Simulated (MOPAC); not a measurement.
## BAs: one setting at a time in MOPAC

Simulated with MOPAC 23.2.5. This is a test of settings. The cell was built from a prototype and was relaxed with r2SCAN in plane waves (unnamed code). Not every such cell is a known phase. All runs are without spin polarisation.

Space group F-43m (No. 216), cubic; a = 4.784 Å in the conventional setting, 13.68 Å³ an atom. Around B lie 4 As at 2.07 Å; around As lie 4 B at 2.07 Å.

The base run uses PM7 on a cluster of 64 atoms.

```
PM7 1SCF GRADIENTS AUX(PRECISION=6) THREADS=1
crystal as a cluster of 2x2x2 conventional cells

B 7.175603 1 0.000000 1 -7.175603 1
As 8.371537 1 1.195934 1 -5.979669 1
B 2.391868 1 0.000000 1 -7.175603 1
As 3.587801 1 1.195934 1 -5.979669 1
B 4.783735 1 2.391868 1 -7.175603 1
As 5.979669 1 3.587801 1 -5.979669 1
B 7.175603 1 4.783735 1 -7.175603 1
As 8.371537 1 5.979669 1 -5.979669 1
B 4.783735 1 0.000000 1 -4.783735 1
As 5.979669 1 1.195934 1 -3.587801 1
B 7.175603 1 2.391868 1 -4.783735 1
As 8.371537 1 3.587801 1 -3.587801 1
B 7.175603 1 0.000000 1 -2.391868 1
As 8.371537 1 1.195934 1 -1.195934 1
B 0.000000 1 2.391868 1 -7.175603 1
As 1.195934 1 3.587801 1 -5.979669 1
B 2.391868 1 4.783735 1 -7.175603 1
As 3.587801 1 5.979669 1 -5.979669 1
B 4.783735 1 7.175603 1 -7.175603 1
As 5.979669 1 8.371537 1 -5.979669 1
B 0.000000 1 0.000000 1 -4.783735 1
As 1.195934 1 1.195934 1 -3.587801 1
B 2.391868 1 2.391868 1 -4.783735 1
[... 27 lines left out ...]
B 0.000000 1 0.000000 1 0.000000 1
As 1.195934 1 1.195934 1 -8.371537 1
B 2.391868 1 2.391868 1 0.000000 1
As 3.587801 1 3.587801 1 -8.371537 1
B 4.783735 1 4.783735 1 0.000000 1
As 5.979669 1 5.979669 1 -8.371537 1
B 7.175603 1 7.175603 1 0.000000 1
As 8.371537 1 8.371537 1 -8.371537 1
B 0.000000 1 7.175603 1 -2.391868 1
As 1.195934 1 8.371537 1 -1.195934 1
B 0.000000 1 4.783735 1 0.000000 1
As 1.195934 1 5.979669 1 -8.371537 1
B 2.391868 1 7.175603 1 0.000000 1
As 3.587801 1 8.371537 1 -8.371537 1
Tv 9.567470 1 0.000000 1 0.000000 1
Tv 0.000000 1 0.000000 1 -9.567470 1
Tv 0.000000 1 9.567470 1 0.000000 1
```

Command: `mopac run.mop`. It took 12 s on 1 thread of Arm Neoverse V1, on a shared host, peak memory 0.055 GiB.

It converged with a gap of 6.83 eV. MOPAC's gap is a Hartree-Fock orbital gap, usually far wider than a measured one, and its energy is the heat of formation.

Each further run moved one setting: CUTOFP (reach of the lattice sums in Å); method (Hamiltonian); CHARGE (charge of the cell); cluster (size of the cluster in conventional cells). Changes are from the base run, which isn't itself converged in every setting; energies of another Hamiltonian, functional, basis or charge aren't compared.

```json
{"setting": "CUTOFP = 10", "how it ended": "converged", "gap change (eV)": "-0.06", "energy change (meV/atom)": "24.9", "time (s)": "6.1"}
{"setting": "method = AM1", "how it ended": "converged", "gap change (eV)": "-2.83", "energy change (meV/atom)": "–", "time (s)": "9.9"}
{"setting": "method = MNDOD", "how it ended": "refused", "gap change (eV)": "–", "energy change (meV/atom)": "–", "time (s)": "0.04"}
{"setting": "method = PM6-ORG", "how it ended": "refused", "gap change (eV)": "–", "energy change (meV/atom)": "–", "time (s)": "0.05"}
{"setting": "CHARGE = 2 (poor on purpose)", "how it ended": "refused", "gap change (eV)": "–", "energy change (meV/atom)": "–", "time (s)": "0.04"}
{"setting": "cluster = 1x1x1 (poor on purpose)", "how it ended": "refused", "gap change (eV)": "–", "energy change (meV/atom)": "–", "time (s)": "0.05"}
```

With method = MNDOD nothing was computed: the Hamiltonian has no parameters for an element here. With method = PM6-ORG nothing was computed: the Hamiltonian has no parameters for an element here. With CHARGE = 2 nothing was computed: the program refuses a charged unit cell. With cluster = 1x1x1 nothing was computed: the program refuses so small a cluster.

The end of the log, shortened, for method = MNDOD:

```
    NO.       ATOM           X           Y           Z
  B: (MNDO): M.J.S. DEWAR, M.L. MCKEE, J. AM. CHEM. SOC., 99, 5231, (1977)
 DATA ARE NOT AVAILABLE FOR ELEMENT NO. 33
          SOME ELEMENTS HAVE BEEN SPECIFIED FOR WHICH
          NO PARAMETERS ARE AVAILABLE.  CALCULATION STOPPED.
          Parameters for some elements are missing
           Empirical Formula: B32 As32  =    64 atoms
 *     Error and normal termination messages reported in this calculation     *
 * Parameters for some elements are missing                                   *
 * JOB ENDED NORMALLY                                                         *
 TOTAL JOB TIME:             0.01 SECONDS
 == MOPAC DONE ==
```

Spin-orbit coupling is left out.
